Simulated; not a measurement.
**La, A15: geometry optimisation**

Computed with an electronic-structure code, DFT, revPBE, plane waves (420 eV) with PAW, scalar-relativistic. The PAW files were generated under PBE, with cores re-solved for the functional.

k-point mesh 4×4×4, Fermi-Dirac smearing 0.1 eV, no spin polarisation. Cell and atoms relax.

Starting structure:

```xyz
8
Lattice="6.6893 0.0000 0.0000 0.0000 6.6893 0.0000 0.0000 0.0000 6.6893" Properties=species:S:1:pos:R:3 pbc="T T T"
La    0.0000    0.0000    0.0000
La    3.3446    3.3446    3.3446
La    1.6723    0.0000    3.3446
La    5.0170    0.0000    3.3446
La    3.3446    1.6723    0.0000
La    3.3446    5.0170    0.0000
La    0.0000    3.3446    1.6723
La    0.0000    3.3446    5.0170
```

Problem. What cell does the relaxation end in?

Solution. Pm-3n with a = 6.742 Å; 38.30 Å³ per atom against 37.42 at the start (2.4 %).

Problem. How much energy does the relaxation gain?

Solution. 1.6 meV per atom.

Path of the relaxation (the plane waves are chosen anew near the end, which can shift the energy a little):

| step | E − E(final) (meV/atom) | V (Å³/atom) | P (GPa) | max force (eV/Å) |
| --- | --- | --- | --- | --- |
| 0 | 1.57 | 37.416 | 0.57 | 0.000 |
| 1 | 0.13 | 38.059 | 0.15 | 0.000 |
| 2 | 0.02 | 38.303 | 0.00 | 0.000 |
| 3 | 0.00 | 38.303 | 0.00 | 0.000 |

The revPBE relaxation behind this (8 atoms in its input) took 17 s (wall time) on 4 threads of Arm Neoverse V1, with a peak memory of 0.89 GiB. Launch command: `dft run input.yaml --threads 4 --pin off --max-ram 8192MiB --backend cpu --events-out ev --progress --plain --runs-dir out`. The host was shared, so the time is rough. The program was a development build.
